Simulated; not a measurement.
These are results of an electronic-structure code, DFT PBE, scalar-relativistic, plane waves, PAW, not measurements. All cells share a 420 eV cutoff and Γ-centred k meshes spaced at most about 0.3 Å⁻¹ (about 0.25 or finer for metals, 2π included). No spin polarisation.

Temperature and zero-point effects are left out.

Question: Order these relaxed structures of GaBiTe2Se by energy, lowest first, with the energy over the lowest of them.
A.

```
Ga Bi Te Se
1.0
     4.07633    0.00000    0.00000
    -2.03816    3.53020    0.00000
     0.00000    0.00000   10.53553
Ga Bi Te Se
1 1 2 1
Direct
  0.00000 0.00000 0.57683
  0.66667 0.33333 0.99507
  0.00000 0.00000 0.17978
  0.33333 0.66667 0.78957
  0.33333 0.66667 0.45876
```

B.

```
Ga Bi Te Se
1.0
     5.33431    0.00000    0.00000
    -2.66716    4.61965    0.00000
     0.00000    0.00000    6.29966
Ga Bi Te Se
1 1 2 1
Direct
  0.00000 0.00000 0.50000
  0.33333 0.66667 0.00000
  0.33333 0.66667 0.50000
  0.00000 0.00000 0.00000
  0.66667 0.33333 0.50000
```

C.

```
Ga Bi Te Se
1.0
    -3.05314    3.05314    5.49430
     3.05314   -3.05314    5.49430
     3.05314    3.05314   -5.49430
Ga Bi Te Se
1 1 2 1
Cartesian
  0.0000 3.0531 2.7471
  0.0000 0.0000 0.0000
  0.0000 3.0531 5.4682
  0.0000 3.0531 0.0261
  3.0531 0.0000 2.7471
```

D.

```
Ga Bi Te Se
1.0
     4.10950    0.00000    0.00000
     0.00000    4.10950    0.00000
     0.00000    0.00000    9.54708
Ga Bi Te Se
1 1 2 1
Cartesian
  0.0000 0.0000 4.7735
  0.0000 0.0000 0.0000
  2.0548 2.0548 3.3795
  2.0548 2.0548 6.1676
  2.0548 2.0548 0.0000
```

Answer: A (0 meV/atom), B (149 meV/atom), D (199 meV/atom), C (386 meV/atom). Forms: A P3m1; B P-6m2; D P4/mmm; C I-4m2. Counting Se or Te atoms around Bi and Ga (for each partner element, those within 1.25 times its shortest distance or 1.15 times the sum of covalent radii, where it is the nearest in units of that sum or under 1.3; a plus sign parts groups by distance over the sum of covalent radii; the shortest distance is added where it exceeds 1.18 times the sum of covalent radii): A has Ga 3+3, Bi 6; B has Ga 8 from 3.1 Å, Bi 5; D has Ga 8 from 3.2 Å, Bi 4; C has Ga 2, Bi 4. D holds Te–Te pairs (shortest 2.79 Å) (bonds between like non-metal atoms; other contacts aren't counted). All come from invented guesses.

Weakly bound directions are ill-defined at this level, which has no dispersion term (P3m1, P4/mmm), and this can change margins and order among such cells. Spin–orbit coupling, which can matter for Bi and Te, is left out. Cells relaxed within their symmetry can be saddle points. Some candidate types were left out of the draw beforehand, so a known form may be missing.
